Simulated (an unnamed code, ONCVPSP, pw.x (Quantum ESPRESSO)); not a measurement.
## From atom to crystal: ONCV potential for nickel

```
Element                 : Ni
Generator               : ONCVPSP 4.0.1.1 (patched build)
Type                    : optimised norm-conserving Vanderbilt (ONCV)
Functional              : LDA (Perdew-Wang 92)
Relativity              : scalar-relativistic
Frozen core             : [Ne]
Valence charge          : 18
Reference configuration : 3s2 3p6 3d8 4s1 4p1
Partial waves           : 3s+4s: rc 1.40 bohr, ncon 4, nbas 8, qcut 8.8 1/bohr, 3 projectors, debl 0.9 Ha; 3p+4p: rc 1.20 bohr, ncon 4, nbas 8, qcut 11 1/bohr, 2 projectors; 3d: rc 1.65 bohr, ncon 3, nbas 8, qcut 8.1 1/bohr, 1 projector
Local potential         : polynomial inside 0.80 bohr (lpopt 5, dvloc0 0 Ha)
Core correction         : Teter function, fcfact 3.25, rcfact 1.15
```

Atomic tests: cutoffs needed: 42 Ha and 49 Ha (the cutoffs (Ha) at which the residual kinetic energy of the hardest occupied pseudo-wave falls to 1 and 0.1 mHa per electron); ghost test: no bound ghost flagged; no localised positive-energy state flagged; largest excitation error: +8.1 meV (all-electron minus pseudo) for 3s2 3p6 3d8 4s0 4p0, out of 4 test configurations.

Crystal test: fcc Ni in pw.x 7.5, no spin, 16³ k-points, Fermi–Dirac smearing 0.01 Ry, cutoffs 115/460 Ry. The reference is all-electron LAPW (unnamed code) with the same functional, mesh and smearing; V0 and B0 come from Birch–Murnaghan fits to the pressures at five volumes. Errors are pseudo minus all-electron; Δ is the rms difference of the E(V) curves that follow from these fits, minima aligned, over ±6 % about the mean V0. Mesh and smearing are coarse, so the numbers serve the comparison and aren't converged zero-temperature values; the lattice is a test structure that the element need not adopt. Spin polarisation and strong correlation are left out, which matters for this element.

All-electron: a0 = 3.423 Å (V0 = 10.02 Å³/atom), B0 = 254.8 GPa.

Q: How far does the potential miss the all-electron equation of state?

A: mean pressure error (GPa): +3.32; a0 (Å): 3.437; a0 error (%): +0.42; B0 error (%): -1.8; Δ (meV/atom): 7.1.

```tsv
V (Å³/atom)	P all-electron (GPa)	P pseudo (GPa)
9.508	15.35	19.26
9.758	7.35	10.93
10.008	0.43	3.72
10.258	-5.55	-2.52
10.508	-10.71	-7.93
```

Q: At the middle volume, how do free energy and pressure move when the wave cutoff is lowered (ecutrho kept at four times it)?

A:

```tsv
cutoff (Ry)	shift of F (meV/atom)	shift of P (GPa)
52	+8587.8	-634.18
69	+1019.2	-90.46
92	+47.3	-6.48
```

The run at the middle volume (145 k-points, 6 iterations) took about 19 s on one core of a shared host (Intel(R) Xeon(R) Platinum 8488C, 96 threads, 744 GiB, load 31).
